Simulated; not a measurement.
Steps from a short run of molecular dynamics on a 2×2×2 supercell (16 atoms) of InSb (CsCl type), relaxed with r2SCAN; forces from PBEsol in a plane-wave code, 2×2×2 mesh, Fermi-Dirac smearing of 0.026 eV, constant energy and volume (NVE), started at 300 K. Classical nuclei, no spin polarisation; a few dozen steps show the first response, not equilibrium. The structure comes from a prototype and may be hypothetical.

Cell vectors in Å:
```
7.5380 0.0000 0.0000
0.0000 7.5380 0.0000
0.0000 0.0000 7.5380
```

Task: At 8 fs positions (Å), velocities (Å/fs) and forces (eV/Å) are
```
In -0.0108  0.0108  0.0215   -0.0014  0.0013  0.0027   -0.0061 -0.0253 -0.0340
Sb  1.8889  1.8881  1.8709    0.0006  0.0005 -0.0017    0.0140  0.0418  0.0416
In  0.0027  0.0076  3.7663    0.0003  0.0009 -0.0003   -0.0216 -0.0231  0.0047
Sb  1.8801  1.8631  5.6473   -0.0005 -0.0027 -0.0008    0.0120  0.0193 -0.0115
In -0.0127  3.7748 -0.0169   -0.0016  0.0007 -0.0021    0.0250 -0.0047  0.0175
Sb  1.8811  5.6568  1.8878   -0.0004  0.0004  0.0004    0.0034 -0.0009  0.0026
In  0.0050  3.7603  3.7700    0.0006 -0.0011  0.0001    0.0209  0.0139  0.0077
Sb  1.8920  5.6596  5.6471    0.0009  0.0008 -0.0008   -0.0289 -0.0295 -0.0030
In  3.7628  0.0061  0.0148   -0.0008  0.0008  0.0018    0.0339 -0.0110 -0.0070
Sb  5.6543  1.8715  1.8906    0.0001 -0.0016  0.0008   -0.0181 -0.0164 -0.0035
In  3.7690 -0.0051  3.7807    0.0000 -0.0006  0.0015    0.0169  0.0209 -0.0272
Sb  5.6573  1.9003  5.6459    0.0005  0.0020 -0.0009   -0.0188 -0.0322  0.0018
In  3.7663  3.7699 -0.0253   -0.0003  0.0001 -0.0032   -0.0060 -0.0091  0.0273
Sb  5.6518  5.6224  1.9003   -0.0002 -0.0039  0.0020   -0.0022  0.0446 -0.0128
In  3.7902  3.7701  3.7635    0.0026  0.0001 -0.0007   -0.0524 -0.0235  0.0129
Sb  5.6495  5.6726  5.6632   -0.0005  0.0024  0.0012    0.0279  0.0352 -0.0170
```
Where are the atoms one step (2 fs) later, and what forces do they feel?

Result:
```
In -0.0135  0.0134  0.0268   -0.0073 -0.0315 -0.0427
Sb  1.8900  1.8890  1.8675    0.0173  0.0527  0.0519
In  0.0033  0.0094  3.7656   -0.0270 -0.0290  0.0058
Sb  1.8790  1.8577  5.6458    0.0150  0.0238 -0.0139
In -0.0159  3.7763 -0.0211    0.0312 -0.0056  0.0219
Sb  1.8803  5.6577  1.8886    0.0042 -0.0010  0.0032
In  0.0063  3.7582  3.7703    0.0264  0.0172  0.0093
Sb  1.8939  5.6611  5.6455   -0.0361 -0.0368 -0.0037
In  3.7612  0.0077  0.0184    0.0420 -0.0141 -0.0091
Sb  5.6545  1.8683  1.8921   -0.0227 -0.0206 -0.0040
In  3.7690 -0.0064  3.7836    0.0213  0.0263 -0.0341
Sb  5.6583  1.9042  5.6441   -0.0235 -0.0403  0.0022
In  3.7656  3.7701 -0.0316   -0.0077 -0.0113  0.0339
Sb  5.6514  5.6146  1.9042   -0.0020  0.0561 -0.0166
In  3.7955  3.7703  3.7621   -0.0659 -0.0297  0.0166
Sb  5.6485  5.6773  5.6656    0.0347  0.0438 -0.0208
```
The temperature goes from 298.1 to 297.1 K.

Task: At 24 fs positions (Å), velocities (Å/fs) and forces (eV/Å) are
```
In -0.0326  0.0317  0.0637   -0.0014  0.0013  0.0026   -0.0108 -0.0734 -0.1059
Sb  1.8980  1.8962  1.8445    0.0006  0.0006 -0.0016    0.0353  0.1306  0.1212
In  0.0076  0.0222  3.7610    0.0003  0.0009 -0.0003   -0.0635 -0.0696  0.0137
Sb  1.8716  1.8206  5.6348   -0.0005 -0.0026 -0.0008    0.0358  0.0488 -0.0252
In -0.0376  3.7864 -0.0502   -0.0015  0.0007 -0.0021    0.0731 -0.0095  0.0539
Sb  1.8744  5.6635  1.8945   -0.0004  0.0004  0.0004    0.0097  0.0006  0.0076
In  0.0155  3.7434  3.7723    0.0007 -0.0010  0.0002    0.0668  0.0382  0.0178
Sb  1.9066  5.6713  5.6343    0.0009  0.0007 -0.0008   -0.0849 -0.0857 -0.0061
In  3.7511  0.0182  0.0441   -0.0007  0.0007  0.0018    0.0921 -0.0385 -0.0282
Sb  5.6557  1.8453  1.9027    0.0001 -0.0017  0.0008   -0.0540 -0.0491 -0.0034
In  3.7693 -0.0149  3.8035    0.0001 -0.0006  0.0014    0.0531  0.0650 -0.0837
Sb  5.6647  1.9313  5.6309    0.0004  0.0019 -0.0009   -0.0562 -0.0978  0.0058
In  3.7608  3.7714 -0.0752   -0.0004  0.0001 -0.0031   -0.0200 -0.0246  0.0780
Sb  5.6484  5.5610  1.9316   -0.0002 -0.0038  0.0019    0.0085  0.1396 -0.0506
In  3.8315  3.7718  3.7528    0.0025  0.0001 -0.0006   -0.1649 -0.0754  0.0477
Sb  5.6422  5.7114  5.6824   -0.0004  0.0025  0.0012    0.0800  0.1007 -0.0428
```
Where are the atoms one step (2 fs) later, and what forces do they feel?

Result:
```
In -0.0354  0.0343  0.0689   -0.0103 -0.0792 -0.1151
Sb  1.8992  1.8974  1.8413    0.0371  0.1419  0.1304
In  0.0081  0.0239  3.7603   -0.0684 -0.0754  0.0147
Sb  1.8706  1.8154  5.6332    0.0387  0.0515 -0.0260
In -0.0406  3.7878 -0.0543    0.0788 -0.0097  0.0587
Sb  1.8736  5.6644  1.8953    0.0105  0.0012  0.0081
In  0.0169  3.7413  3.7726    0.0727  0.0410  0.0186
Sb  1.9083  5.6726  5.6327   -0.0916 -0.0923 -0.0061
In  3.7497  0.0196  0.0477    0.0982 -0.0425 -0.0315
Sb  5.6558  1.8420  1.9042   -0.0583 -0.0528 -0.0028
In  3.7695 -0.0160  3.8062    0.0575  0.0705 -0.0908
Sb  5.6656  1.9350  5.6290   -0.0607 -0.1058  0.0065
In  3.7601  3.7716 -0.0813   -0.0218 -0.0261  0.0840
Sb  5.6480  5.5535  1.9354    0.0114  0.1519 -0.0566
In  3.8364  3.7719  3.7515   -0.1797 -0.0821  0.0530
Sb  5.6413  5.7164  5.6847    0.0859  0.1081 -0.0451
```
The temperature goes from 283.6 to 280.8 K.

Task: At 28 fs positions (Å), velocities (Å/fs) and forces (eV/Å) are
```
In -0.0381  0.0368  0.0740   -0.0014  0.0012  0.0025   -0.0094 -0.0849 -0.1244
Sb  1.9004  1.8986  1.8382    0.0006  0.0006 -0.0015    0.0387  0.1531  0.1394
In  0.0086  0.0256  3.7597    0.0002  0.0009 -0.0003   -0.0731 -0.0811  0.0156
Sb  1.8696  1.8101  5.6316   -0.0005 -0.0026 -0.0008    0.0416  0.0539 -0.0266
In -0.0436  3.7893 -0.0584   -0.0015  0.0007 -0.0020    0.0844 -0.0097  0.0635
Sb  1.8728  5.6652  1.8962   -0.0004  0.0004  0.0004    0.0114  0.0019  0.0086
In  0.0183  3.7392  3.7729    0.0007 -0.0010  0.0002    0.0785  0.0437  0.0193
Sb  1.9100  5.6740  5.6311    0.0008  0.0007 -0.0008   -0.0982 -0.0989 -0.0059
In  3.7484  0.0211  0.0513   -0.0006  0.0007  0.0018    0.1039 -0.0466 -0.0349
Sb  5.6559  1.8386  1.9057    0.0000 -0.0017  0.0008   -0.0626 -0.0563 -0.0020
In  3.7696 -0.0171  3.8089    0.0001 -0.0006  0.0014    0.0619  0.0758 -0.0980
Sb  5.6664  1.9387  5.6272    0.0004  0.0019 -0.0009   -0.0652 -0.1138  0.0073
In  3.7593  3.7717 -0.0875   -0.0004  0.0001 -0.0031   -0.0236 -0.0275  0.0899
Sb  5.6476  5.5461  1.9392   -0.0002 -0.0037  0.0019    0.0146  0.1642 -0.0630
In  3.8413  3.7720  3.7502    0.0024  0.0000 -0.0006   -0.1946 -0.0889  0.0585
Sb  5.6405  5.7214  5.6871   -0.0004  0.0025  0.0012    0.0918  0.1151 -0.0473
```
Where are the atoms one step (2 fs) later, and what forces do they feel?

Result:
```
In -0.0408  0.0392  0.0791   -0.0083 -0.0906 -0.1337
Sb  1.9016  1.8998  1.8351    0.0401  0.1642  0.1482
In  0.0091  0.0273  3.7590   -0.0777 -0.0868  0.0165
Sb  1.8686  1.8049  5.6300    0.0444  0.0561 -0.0269
In -0.0465  3.7907 -0.0624    0.0899 -0.0096  0.0683
Sb  1.8720  5.6661  1.8970    0.0122  0.0028  0.0090
In  0.0197  3.7372  3.7732    0.0843  0.0463  0.0199
Sb  1.9117  5.6753  5.6295   -0.1047 -0.1053 -0.0056
In  3.7471  0.0225  0.0550    0.1094 -0.0509 -0.0385
Sb  5.6560  1.8352  1.9072   -0.0668 -0.0597 -0.0011
In  3.7697 -0.0182  3.8116    0.0662  0.0811 -0.1052
Sb  5.6672  1.9424  5.6253   -0.0696 -0.1217  0.0082
In  3.7586  3.7719 -0.0935   -0.0253 -0.0288  0.0957
Sb  5.6471  5.5387  1.9431    0.0181  0.1766 -0.0698
In  3.8462  3.7721  3.7490   -0.2096 -0.0957  0.0643
Sb  5.6398  5.7265  5.6894    0.0975  0.1220 -0.0492
```
The temperature goes from 277.9 to 274.7 K.

Task: At 36 fs positions (Å), velocities (Å/fs) and forces (eV/Å) are
```
In -0.0491  0.0465  0.0940   -0.0014  0.0012  0.0024   -0.0026 -0.1074 -0.1617
Sb  1.9053  1.9039  1.8262    0.0006  0.0007 -0.0014    0.0429  0.1970  0.1730
In  0.0104  0.0322  3.7571    0.0002  0.0008 -0.0003   -0.0905 -0.1037  0.0186
Sb  1.8657  1.7894  5.6251   -0.0005 -0.0026 -0.0008    0.0528  0.0617 -0.0262
In -0.0552  3.7950 -0.0745   -0.0014  0.0007 -0.0020    0.1059 -0.0086  0.0831
Sb  1.8695  5.6686  1.8996   -0.0004  0.0004  0.0004    0.0149  0.0057  0.0098
In  0.0242  3.7311  3.7742    0.0008 -0.0010  0.0002    0.1014  0.0541  0.0210
Sb  1.9164  5.6790  5.6246    0.0008  0.0006 -0.0008   -0.1237 -0.1240 -0.0041
In  3.7435  0.0267  0.0657   -0.0006  0.0007  0.0018    0.1237 -0.0645 -0.0498
Sb  5.6561  1.8250  1.9117    0.0000 -0.0017  0.0008   -0.0791 -0.0685  0.0023
In  3.7703 -0.0213  3.8194    0.0001 -0.0005  0.0013    0.0784  0.0960 -0.1268
Sb  5.6696  1.9533  5.6197    0.0004  0.0018 -0.0009   -0.0824 -0.1444  0.0114
In  3.7564  3.7723 -0.1116   -0.0004  0.0001 -0.0030   -0.0304 -0.0317  0.1126
Sb  5.6460  5.5168  1.9544   -0.0002 -0.0036  0.0019    0.0305  0.2138 -0.0921
In  3.8602  3.7721  3.7454    0.0023  0.0000 -0.0006   -0.2554 -0.1161  0.0828
Sb  5.6376  5.7418  5.6962   -0.0003  0.0026  0.0011    0.1135  0.1405 -0.0539
```
Where are the atoms one step (2 fs) later, and what forces do they feel?

Result:
```
In -0.0519  0.0488  0.0989    0.0000 -0.1129 -0.1710
Sb  1.9065  1.9054  1.8233    0.0434  0.2077  0.1806
In  0.0108  0.0338  3.7565   -0.0943 -0.1093  0.0191
Sb  1.8647  1.7842  5.6235    0.0555  0.0633 -0.0254
In -0.0581  3.7964 -0.0784    0.1111 -0.0081  0.0881
Sb  1.8687  5.6694  1.9005    0.0159  0.0068  0.0099
In  0.0258  3.7292  3.7746    0.1069  0.0566  0.0212
Sb  1.9179  5.6801  5.6230   -0.1297 -0.1301 -0.0034
In  3.7424  0.0280  0.0693    0.1277 -0.0693 -0.0538
Sb  5.6561  1.8216  1.9132   -0.0831 -0.0709  0.0037
In  3.7706 -0.0223  3.8220    0.0822  0.1007 -0.1340
Sb  5.6703  1.9568  5.6179   -0.0865 -0.1516  0.0127
In  3.7556  3.7724 -0.1176   -0.0320 -0.0323  0.1180
Sb  5.6456  5.5097  1.9581    0.0353  0.2263 -0.1003
In  3.8648  3.7720  3.7442   -0.2709 -0.1228  0.0894
Sb  5.6370  5.7471  5.6985    0.1185  0.1460 -0.0550
```
The temperature goes from 264.5 to 260.7 K.

Task: At 48 fs the positions in Å are
```
In  -0.066   0.060   0.122
Sb   1.913   1.914   1.810
In   0.012   0.041   3.754
Sb   1.860   1.759   5.615
In  -0.072   3.803  -0.098
Sb   1.865   5.674   1.905
In   0.034   3.720   3.776
Sb   1.925   5.685   5.615
In   3.737   0.034   0.087
Sb   5.656   1.804   1.921
In   3.772  -0.027   3.834
Sb   5.673   1.974   5.609
In   3.752   3.773  -0.147
Sb   5.644   5.475   1.976
In   3.886   3.771   3.739
Sb   5.634   5.774   5.709
```
What are the forces, and how far does the free energy (smearing included) lie above that of step 0, with the atoms on their sites?

Result: 7.2 meV an atom; forces in eV/Å:
```
In   0.019  -0.141  -0.216
Sb   0.042   0.258   0.214
In  -0.110  -0.137   0.020
Sb   0.068   0.070  -0.017
In   0.135  -0.004   0.114
Sb   0.021   0.013   0.009
In   0.133   0.069   0.021
Sb  -0.158  -0.159   0.002
In   0.142  -0.095  -0.074
Sb  -0.102  -0.077   0.012
In   0.098   0.120  -0.169
Sb  -0.105  -0.184   0.021
In  -0.039  -0.033   0.144
Sb   0.063   0.288  -0.146
In  -0.349  -0.155   0.124
Sb   0.140   0.167  -0.057
```

Task: At 52 fs the positions in Å are
```
In  -0.071   0.064   0.131
Sb   1.916   1.918   1.805
In   0.012   0.044   3.752
Sb   1.859   1.749   5.612
In  -0.077   3.806  -0.105
Sb   1.863   5.675   1.907
In   0.038   3.716   3.777
Sb   1.927   5.687   5.612
In   3.736   0.037   0.094
Sb   5.655   1.797   1.924
In   3.773  -0.028   3.838
Sb   5.674   1.980   5.605
In   3.750   3.773  -0.158
Sb   5.643   5.462   1.983
In   3.894   3.770   3.737
Sb   5.634   5.785   5.714
```
What are the forces, and how far does the free energy (smearing included) lie above that of step 0, with the atoms on their sites?

Result: 8.2 meV an atom; forces in eV/Å:
```
In   0.030  -0.151  -0.234
Sb   0.040   0.276   0.225
In  -0.115  -0.148   0.019
Sb   0.073   0.072  -0.011
In   0.144  -0.001   0.124
Sb   0.024   0.015   0.007
In   0.142   0.074   0.020
Sb  -0.167  -0.170   0.004
In   0.145  -0.107  -0.083
Sb  -0.109  -0.077   0.016
In   0.103   0.126  -0.183
Sb  -0.111  -0.194   0.026
In  -0.042  -0.032   0.153
Sb   0.076   0.311  -0.166
In  -0.380  -0.166   0.139
Sb   0.147   0.172  -0.057
```

Time and hardware: the PBEsol dynamics run behind this (16 atoms in its input) needed 3.8 min on 4 threads of Intel Xeon at 2.5 GHz (Skylake/Cascade Lake), with a peak memory of 1.9 GiB. Command: `dft run input.yaml --threads 4 --pin off --max-ram 3686MiB --backend cpu --events-out ev --progress --plain --runs-dir out`. The host was shared with other jobs. The program was a development build.
